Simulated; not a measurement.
SbBi (buckled honeycomb monolayer), relaxed with r2SCAN. In-plane lattice: a = 4.214 Å, b = 4.214 Å, γ = 120.0°; thickness between the outer nuclei 1.66 Å. Around Sb lie 3 Bi at 2.94 Å; around Bi lie 3 Sb at 2.94 Å.

The questions ask for values computed with a plane-wave code on this geometry. The calculation is non-magnetic, and the structure need not be a phase that has been made.

Q: What gap does LDA give, and where are the band edges?

A: With LDA the gap is 0.94 eV and direct, at Γ.

Q: How does the gap change from LDA to PBE+SOC (12×12×1)?

A: PBE+SOC gives a direct gap of 0.41 eV at Γ. Spin-orbit coupling itself accounts for -0.60 eV. The gap differs by -0.53 eV from LDA's.

Q: How does the gap change from LDA to r2SCAN (12×12×1)?

A: With r2SCAN the gap is 1.35 eV and direct, at Γ. The gap differs by +0.41 eV from LDA's.

Q: Estimate the gap with HSE06 on 6×6×1.

A: With HSE06 the gap is 1.53 eV and direct, at Γ. The gap differs by +0.59 eV from LDA's.

Q: Estimate the gap with r2SCAN0 on 6×6×1.

A: r2SCAN0 gives a direct gap of 2.31 eV at Γ. The gap differs by +1.37 eV from LDA's.

Q: What do these levels agree on?

A: r2SCAN covers 64 % of the step from PBE to HSE06. Spin-orbit coupling moves the least or the direct gap by up to 0.60 eV, so it has to be included where a tenth of an eV counts. Among these functionals the gap stays direct.

Only the levels marked +SOC include spin-orbit coupling.

The meshes of the hybrids are coarse, so their gaps aren't converged to the digits shown.

Run times: 11 timed runs behind this (inputs of 2 atoms) took 6.6 to 95 s of wall time each (median 35 s), on 2 threads of AMD EPYC 7R13 (Zen 3), plus one NVIDIA H100 GPU for 8 of the runs. Among them: LDA single point, 6.6 s on 2 threads; r2SCAN0 single point, 76 s on one NVIDIA H100 GPU, with 2 threads. Each time covers all that its run computed. The hosts were shared, so the times are rough. The program was a development build.
